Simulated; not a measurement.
An input:

```yaml
crystal:
  lattice:
    - [-1.5350633607, 1.5350633607, 1.5350633607]
    - [1.5350633607, -1.5350633607, 1.5350633607]
    - [1.5350633607, 1.5350633607, -1.5350633607]
  atoms:
    - { symbol: Si, position: [0.0, 0.0, 0.0] }
hamiltonian:
  xc: blyp
  pseudopotentials:
    kind: paw
    paw:
      Si: "pseudopotentials/Si.paw"
basis:
  ecutwfc: 420
  fft_grid_basis: typed
kpoints:
  mp_grid: { grid: [16, 16, 16], shift: [0, 0, 0] }
magnetization:
  spin_polarized: false
scf:
  occupations: { method: fermi_dirac, width: 0.1 }
  lower_state_search: "off"
output:
  stress: true
```

Output

```
Engine: dft, x86_64-unknown-linux-gnu
Pseudopotentials: kind: paw
Pseudopotential: Si, paw, valence charge 4, recommended cutoff 420 eV (normal) 
Functional definition: BLYP
  parameter beta = 0.0042
  parameter a = 0.04918
  parameter b = 0.132
  parameter c = 0.2533
  parameter d = 0.349
  exchange = b88_x(beta = beta)
  correlation = lyp_c(a = a, b = b, c = c, d = d)
Crystal: 1 atoms, lattice volume = 14.469 Å³
Basis set: ecut = 420 eV, 321 PW (Γ), exchange–correlation on 36×36×36 points (8 copies of the dense FFT grid, shifted against one another)
Bands: 6, of which v1, the nominal top of the filled ones, is band 2 counted from 1 (1 counted from 0)
Symmetry: 48 space group operations
Space group: Im-3m (ITA 229), of the structure as read, at distance tolerance 2.4e-5 Å
k-points: 145 of 4096
Non-local potential: Si, projectors of the file, l = 0: 2, l = 1: 2, l = 2: 2
PAW form: soft (Blöchl's): semilocal exchange-correlation on the pseudo side does not see the compensation charge
PAW frozen core: Si, regenerated for the run's functional, and the local potential with it (the file was generated under x = pbe(κ = 0.804, μ = 0.2195149727645171), c = pbe(β = 0.06672455060314922))
PAW one-centre angular grid: Si, 110 points (default); XC on 64 Gauss nodes
Initial density: superposition of atomic densities (neutral atoms: chi_scale 0, normalization atom), corrected by the library's trained network
Initial wavefunctions: pseudopotential atomic-orbital guess
Functional: x = b88, c = lyp
SCF iter   1: F=—  HF=-638.486888 eV  |F-HF|=—  |Δ(HF+E_count)|=         —  Δρ=8.40e-3  dr2=1.03e-2  ethr=1.77e-3  ⟨swp⟩=5.2  Hψ=8395  notcnv=0
SCF iter   2: F=—  HF=-638.484255 eV  |F-HF|=—  |Δ(HF+E_count)|=   2.63e-3  Δρ=3.60e-3  dr2=1.84e-3  ethr=2.57e-4  ⟨swp⟩=1.0  Hψ=2036  notcnv=0
SCF iter   3: F=—  HF=-638.483818 eV  |F-HF|=—  |Δ(HF+E_count)|=   4.37e-4  Δρ=2.33e-4  dr2=4.62e-6  ethr=4.59e-5  ⟨swp⟩=2.0  Hψ=1147  notcnv=0
SCF iter   4: F=—  HF=-638.483825 eV  |F-HF|=—  |Δ(HF+E_count)|=   6.83e-6  Δρ=3.37e-5  dr2=1.55e-7  ethr=1.15e-7  ⟨swp⟩=2.1  Hψ=1151  notcnv=0
iter 5 did not close the SCF: its close was put off for the readings that it lacked (scf_convergence_deferred on its scf_iter line)
SCF iter   5: F=-638.483825 eV  HF=-638.483825 eV  |F-HF|=1.79e-10  |Δ(HF+E_count)|=   5.73e-8  Δρ=2.30e-6  dr2=6.43e-10  ethr=3.88e-9  ⟨swp⟩=2.0  Hψ=1144  notcnv=0
SCF iter   6: F=-638.483825 eV  HF=-638.483825 eV  |F-HF|=4.55e-13  |Δ(HF+E_count)|=  1.70e-10  Δρ=3.89e-8  dr2=1.23e-13  ethr=1.61e-11  ⟨swp⟩=1.0  Hψ=2438  notcnv=0
SCF 1 converged in 6 iterations: F = -638.483825 eV  dr2 = 1.23e-13
SCF converged after 6 iterations
Free energy (F): -638.483825 eV
Harris-Foulkes:  -638.483825 eV  (|F-HF|=4.55e-13)
Internal energy: -638.466525 eV  (E = F + TS)
E sigma→0 (E₀):  -638.475175 eV
Entropy (-TS):   -0.017300 eV (-17.300 meV/atom)
Fermi energy:    11.032794 eV
--- Per-component energies (eV) ---
  E_band       = 22.010555
  E_kinetic    = 41.512378
  E_local      = 0.880548  (includes V_loc(G=0)·N_el)
  E_nonlocal   = 26.961520
  E_hartree    = 0.498671
  E_xc         = -54.721147
  E_vxc        = -46.060750  (∫ρ·V_xc dr)
  E_paw        = -517.061788  (= ΣΔE_a)
  E_vpaw       = -2.280491  (= ΣTr[D̂ρ^β])
  E_aug_tail   = 0.000007  (compensation charges beyond the density's cutoff)
  E_ewald      = -136.551162
  E_core_change = 0.014448  (= ΣΔE_core)
  E_smearing   = -0.017300  (= −TS)
  E_closure    = 0.000000  (closes the sum)
  Σ components = -638.483825   (vs F -638.483825, Δ=0.00e0)
--- Stress (GPa, compression-positive) ---
       10.075857      -0.000000       0.000000
        0.000000      10.075857       0.000000
        0.000000       0.000000      10.075857
  P = ⅓ Tr σ = 10.0759 GPa (100.759 kbar)
```

The BLYP equation of state behind this took 0.9 s of wall time on 2 threads of AMD EPYC 7R43 (Zen 3). The host was shared, so the time is rough. The program was a development build.
